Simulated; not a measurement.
## ZnCu, a cell with some sites substituted

```
Cu Zn
1.0
     3.00183    0.11945   -0.01861
     0.11945    2.97540    0.02262
    -0.01861    0.02262    3.02813
Cu Zn
1 1
Cartesian
  2.9829 0.1786 0.0052
  1.5919 1.5336 1.5163
```

Single point with PBE, with U_eff = 3.51 eV on Cu d (all-electron-ortho-atomic projectors), collinear spin. Cutoff 420 eV, PAW datasets, 6×6×6 (shifted by 0.5, 0, 0.5 steps) k mesh, gaussian filling (width 0.1026 eV).

The state carries no moments; the state need not be the lowest.

(1) How is the charge shared?

(2) What does the stress say?

(3) Which atom feels the largest force, and which way?

(4) What happens at the Fermi level?

(5) What do density and ELF say about some of the short contacts?

Origin: a cell with some sites substituted, so it need not be a known compound. Caveats: the k mesh is coarse if the cell is a metal.

Answers

(1) Bader charges in e: Zn +0.19, Cu -0.19. In the mean Zn gives up most and Cu takes most.

(2) The pressure is -2.0 GPa (compression positive), so with the atoms held at these fractions the cell would first shrink. The principal stresses -6.9, -2.5, 3.4 GPa differ, so its shape would change too.

(3) The largest is on Zn2 (and as large on other atoms): 0.53 eV/Å, components (-0.35, 0.39, 0.04). It makes 137° with the line to a nearest neighbour, Cu1 at 2.44 Å, pointing away from it.

(4) It is a metal, with about 0.57 states/eV a cell as the mean within 0.25 eV of the Fermi level.

(5) Cu–Zn at 2.44 Å: least valence density 0.31 e/Å³ and ELF 0.24 there. These are pseudo-fields; inside the PAW spheres they differ from the all-electron ones.

Time and hardware: the run behind this (2 atoms in its input) took 71 s of wall time on one thread (processor not recorded). The program was a development build.
